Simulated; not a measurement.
# YPt₃: rattling a relaxed structure

It was reached by relaxing an invented guess, and it needn't be the stable form of this composition.

Method: DFT PBE, scalar-relativistic, plane waves, PAW. Settings: cutoff 420 eV, Γ-centred mesh 8×6×6 on the computed 8-atom cell, Gaussian smearing of 0.10 eV; no spin polarisation.

The cell below (8 atoms, space group Pmmn (No. 59)) is relaxed within its symmetry.

```xyz
8
Lattice="4.5951 0.0000 0.0000 0.0000 5.8392 0.0000 0.0000 0.0000 5.4471" Properties=species:S:1:pos:R:3 pbc="T T T"
Y     0.0000    2.9196    4.6754
Y     2.2976    0.0000    0.7717
Pt    0.0000    1.5492    1.9164
Pt    0.0000    4.2900    1.9164
Pt    2.2976    4.4688    3.5307
Pt    2.2976    1.3704    3.5307
Pt    0.0000    0.0000    4.2668
Pt    2.2976    2.9196    1.1804
```

For the test it was strained at random (σ = 1.5 % a component), the atoms were moved at random (σ = 0.05 Å), and all was relaxed again on a coarse 6×4×4 mesh (in the run’s order of axes) with 0.20 eV smearing, with no symmetry imposed.

Spin–orbit coupling, which can matter for Pt, is left out.

Task: What happens?

Result: It returns, within 1 meV/atom of the unmoved cell on that mesh and with the same symmetry when read at 0.1 Å (P2_1/m at 0.01 Å, so small strains and shifts remain). No instability shows in this cell; modes of other wave vectors, which need another repeat, aren't tested.

Wall times with 8 atoms in the input, where recorded: PBE single point, 20 s; PBE cell relaxation (2 runs), 4.5 to 4.8 min each. They ran on one thread of Arm Neoverse V1. Launch command: `dft run input.yaml --threads 1 --pin off --max-ram 2560MiB --backend cpu --events-out ev --progress --plain --runs-dir out`. This isn't a like-for-like benchmark. The hosts were shared with other jobs. The program was a development build.
